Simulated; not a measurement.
The calculation used an electronic-structure code, DFT PBE, scalar-relativistic, plane waves, PAW. Settings: cutoff 420 eV, Γ-centred meshes spaced at most about 0.3 Å⁻¹, and about 0.25 Å⁻¹ or finer for metals (2π included), Gaussian smearing. No spin polarisation.

Temperature and zero-point effects are left out.

Two relaxed structures of LiBr3:

A.

```yaml
crystal:
  lattice:
    - [5.99415, 0.00000, 0.00000]
    - [-2.99707, 5.19108, 0.00000]
    - [0.00000, 0.00000, 8.29567]
  atoms:
    - { symbol: Li, position: [0.33333, 0.66667, 0.25000] }
    - { symbol: Li, position: [0.66667, 0.33333, 0.75000] }
    - { symbol: Br, position: [0.89903, 0.23239, 0.25000] }
    - { symbol: Br, position: [0.66664, 0.89903, 0.75000] }
    - { symbol: Br, position: [0.76761, 0.66664, 0.25000] }
    - { symbol: Br, position: [0.10097, 0.76761, 0.75000] }
    - { symbol: Br, position: [0.33336, 0.10097, 0.25000] }
    - { symbol: Br, position: [0.23239, 0.33336, 0.75000] }
```

B.

```yaml
crystal:
  lattice:
    - [0.00000, 3.77729, 3.77729]
    - [3.77729, 0.00000, 3.77729]
    - [3.77729, 3.77729, 0.00000]
  atoms:
    - { symbol: Li, position: [0.00000, 0.00000, 0.00000] }
    - { symbol: Br, position: [0.50000, 0.50000, 0.50000] }
    - { symbol: Br, position: [0.25000, 0.25000, 0.25000] }
    - { symbol: Br, position: [0.75000, 0.75000, 0.75000] }
```

Problem. Which form is favoured at zero pressure, and by what margin per atom?

Solution. A is lower, by 259 meV/atom. A has space group P6_3/m (No. 176), 32.3 Å³/atom and no gap on its mesh; B has the BiF3 (D0_3) type, space group Fm-3m (No. 225), 26.9 Å³/atom and no gap. Counting Br atoms around Li (those within 1.25 times the shortest such distance or 1.15 times the sum of covalent radii; a plus sign parts nearer from farther groups; the shortest distance is added where it is long for a bond), A has Li 3 and B has Li 8+6 from 3.3 Å. Both come from invented guesses. The lowest form computed isn't among them: it has space group R-3c (No. 167), 33.0 Å³/atom and lies 71 meV/atom below the best shown.

Weakly bound directions are ill-defined at this level, which has no dispersion term (P6_3/m), and this can change margins and order among such cells. Cells relaxed within their symmetry can be saddle points. Some structure types and database cells were kept out of the candidates from the start, so a known form may be missing.
